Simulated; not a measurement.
# A sheet of InSe under strain

A free-standing layer, 4 atoms in a cell of 4.027 × 4.027 Å at 120° (M2X2 type), 5.39 Å between its outer nuclei, built from a prototype, its stability not tested in these runs. The program: PBE+D3(BJ), PAW, 420 eV, 12×12×1 mesh. It is strained by x per cent equally along both axes, atoms relaxed; y is the tensile stress along x per length. The small cell can't ripple, as a free sheet would under compression.

```tsv
x (%)	y (N/m)
-4.0	-3.20
-2.0	-1.45
0.0	0.01
2.0	?
4.0	2.25
7.0	3.46
```

Question: Fit y = c1 x + c2 x² to the other rows, give the stiffness, and predict the missing row.

Answer: Least squares on the rows shown. y = 0.6840 x − 0.02751 x². The stiffness C11 + C12 is 100 c1 = 68 N/m, and the parabola would peak at x = 12 %, far outside the rows, so that is no strength. At x = 2.0 the fit asked for gives 1.26 N/m. The run gave 1.22 N/m, so the fit is 0.04 N/m too high, within twice the rms miss on the fitted rows (0.03 N/m).

Cost: 6 of the runs behind this (inputs of 4 atoms) needed 35 s to 2.4 min of wall time each (median 1.9 min), on 2 threads of Intel Xeon Platinum 8259CL (Skylake/Cascade Lake) or Intel Xeon Platinum 8488C (Sapphire Rapids). The hosts were shared, so the times are rough. The program was a development build.
